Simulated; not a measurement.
## Stability checks on a candidate for Ti5WN6

The cell was found from a structure generator's guess, not taken from experiment.

Method: DFT PBE, scalar-relativistic, plane waves, PAW. Settings of the last relaxation (12-atom cell): 420 eV, 12×12×4 k points, Gaussian smearing of 0.10 eV, no spin polarisation.

```
Ti W N
1.0
     2.99712    0.00000    0.00000
    -1.49856    2.59558    0.00000
     0.00000    0.00000   14.93178
Ti W N
5 1 6
Cartesian
  1.4986 0.8652 10.0493
  0.0000 1.7304 4.8824
  1.4986 0.8652 2.4575
  0.0000 0.0000 0.0000
  0.0000 1.7304 12.4743
  0.0000 0.0000 7.4659
  0.0000 1.7304 8.7877
  1.4986 0.8652 6.1441
  0.0000 0.0000 3.6962
  0.0000 1.7304 1.2242
  1.4986 0.8652 13.7076
  0.0000 0.0000 11.2355
```

Formation energies are uncorrected and refer to the elements' standard structures at the same level (N₂ as a molecule).

Q: These tests were run: energy against the elements; phonons at Γ. What do they show?

A:

```json
{"test": "energy against the elements", "result": "−1.41 eV/atom"}
{"test": "phonons at Γ", "result": "lowest optical mode 85 cm⁻¹"}
```

It fails none of these tests. Whether a mixture of other phases lies lower isn't tested here. Phonons away from Γ weren't computed.

These runs have no spin–orbit coupling, which can matter for W. The run for the phonons used a 12×12×4 k mesh and Fermi–Dirac smearing of 0.15 eV.

Wall time of the runs, where recorded: PBE single point (3 runs, 12 atoms), 1.3 to 6.1 s each; PBE cell relaxation (12 atoms), 13 s; PBE phonon run, 5.9 min. They ran on 4 threads of Intel Xeon 6975P-C (Granite Rapids). The times give a sense of scale, and aren't a controlled comparison. The hosts were shared, and the program was a development build.
